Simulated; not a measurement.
Theory: DFT PBE, scalar-relativistic, plane waves, PAW. Settings: cutoff 420 eV, Γ-centred meshes spaced at most about 0.3 Å⁻¹, and about 0.25 Å⁻¹ or finer for metals (2π included), Gaussian smearing. Spin is collinear.

Temperature and zero-point effects are left out.

Two relaxed structures of CuNi2O3:

A. (parallel moments up to 1.4 μB)

Space group I4/mmm (No. 139). a = 2.931 Å, b = 2.931 Å, c = 13.207 Å, α = 90.00°, β = 90.00°, γ = 90.00°
```json
{"atom": "Cu", "site": "2a", "symmetry": "4/mmm", "x": "0.0000", "y": "0.0000", "z": "0.0000"}
{"atom": "Ni", "site": "4e", "symmetry": "4mm", "x": "0.5000", "y": "0.5000", "z": "0.1670"}
{"atom": "O", "site": "2b", "symmetry": "4/mmm", "x": "0.5000", "y": "0.5000", "z": "0.0000"}
{"atom": "O", "site": "4e", "symmetry": "4mm", "x": "0.0000", "y": "0.0000", "z": "0.1773"}
```

B. (parallel moments up to 1.3 μB, with smaller opposite ones on Cu)

Space group Immm (No. 71). a = 2.990 Å, b = 4.127 Å, c = 9.164 Å, α = 90.00°, β = 90.00°, γ = 90.00°
```json
{"atom": "Ni", "site": "4i", "symmetry": "mm2", "x": "0.0000", "y": "0.0000", "z": "0.6658"}
{"atom": "Cu", "site": "2a", "symmetry": "mmm", "x": "0.0000", "y": "0.0000", "z": "0.0000"}
{"atom": "O", "site": "2d", "symmetry": "mmm", "x": "0.0000", "y": "0.5000", "z": "0.0000"}
{"atom": "O", "site": "4j", "symmetry": "mm2", "x": "0.5000", "y": "0.0000", "z": "0.8170"}
```

Question: Which form is favoured at zero pressure, and by what margin per atom?

Answer: B is lower, by 15 meV/atom. A has Cu and Ni ordered on rock salt sites, space group I4/mmm (No. 139), 9.5 Å³/atom and no gap on its mesh; B has Ni and Cu ordered on rock salt sites, space group Immm (No. 71), 9.4 Å³/atom and no gap. Counting O atoms around Cu and Ni (those within 1.25 times the shortest such distance or 1.15 times the sum of covalent radii, 1.27 where that leaves under three; a plus sign parts nearer from farther groups), A has Cu 4+2, Ni 6 and B has Cu 6, Ni 6. Both come from invented guesses.

The k mesh leaves some 4 meV/atom of noise in the energy of each metallic cell. In such compounds of Cu and Ni a zero gap at this level may well be an artefact, since no Hubbard U is applied. Another magnetic order may lie lower. Cells relaxed within their symmetry can be saddle points.
